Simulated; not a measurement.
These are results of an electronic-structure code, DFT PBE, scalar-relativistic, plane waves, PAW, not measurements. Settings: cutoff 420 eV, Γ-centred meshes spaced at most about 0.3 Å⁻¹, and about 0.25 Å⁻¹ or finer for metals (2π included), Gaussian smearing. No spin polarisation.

All energies are static (0 K, no zero-point motion).

Problem. Which of these relaxed structures of ScTa is the lowest in energy?
A.

```cif
data_structure
_symmetry_space_group_name_H-M 'R-3m:H'
_symmetry_Int_Tables_number 166
_cell_length_a 3.0438
_cell_length_b 3.0438
_cell_length_c 15.2277
_cell_angle_alpha 90.000
_cell_angle_beta 90.000
_cell_angle_gamma 120.000
_cell_volume 122.18
loop_
_atom_site_label
_atom_site_type_symbol
_atom_site_symmetry_multiplicity
_atom_site_Wyckoff_symbol
_atom_site_fract_x
_atom_site_fract_y
_atom_site_fract_z
_atom_site_occupancy
Sc1 Sc 3 a 0.00000 0.00000 0.00000 1
Ta1 Ta 3 b 0.33333 0.66667 0.16667 1
```

B.

```cif
data_structure
_symmetry_space_group_name_H-M 'Pmma'
_symmetry_Int_Tables_number 51
_cell_length_a 4.9186
_cell_length_b 2.9802
_cell_length_c 5.6075
_cell_angle_alpha 90.000
_cell_angle_beta 90.000
_cell_angle_gamma 90.000
_cell_volume 82.20
loop_
_atom_site_label
_atom_site_type_symbol
_atom_site_symmetry_multiplicity
_atom_site_Wyckoff_symbol
_atom_site_fract_x
_atom_site_fract_y
_atom_site_fract_z
_atom_site_occupancy
Sc1 Sc 2 e 0.75000 0.00000 0.65047 1
Ta1 Ta 2 f 0.75000 0.50000 0.12550 1
```

Solution. B. The other, A, lies 58 meV/atom higher. Forms: B AuCd (B19) type, Pmma; A CuPt (L1_1) type, R-3m. Counting all near atoms (those within 1.25 times the shortest distance at each site): B has Sc 12, Ta 12; A has Sc 12, Ta 12. Both come from invented guesses. Even the lowest of the cells shown lies +0.16 eV/atom against the elements.

Spin–orbit coupling, which can matter for Ta, is left out. Cells relaxed within their symmetry can be saddle points. Some candidate types were left out of the draw beforehand, so a known form may be missing.
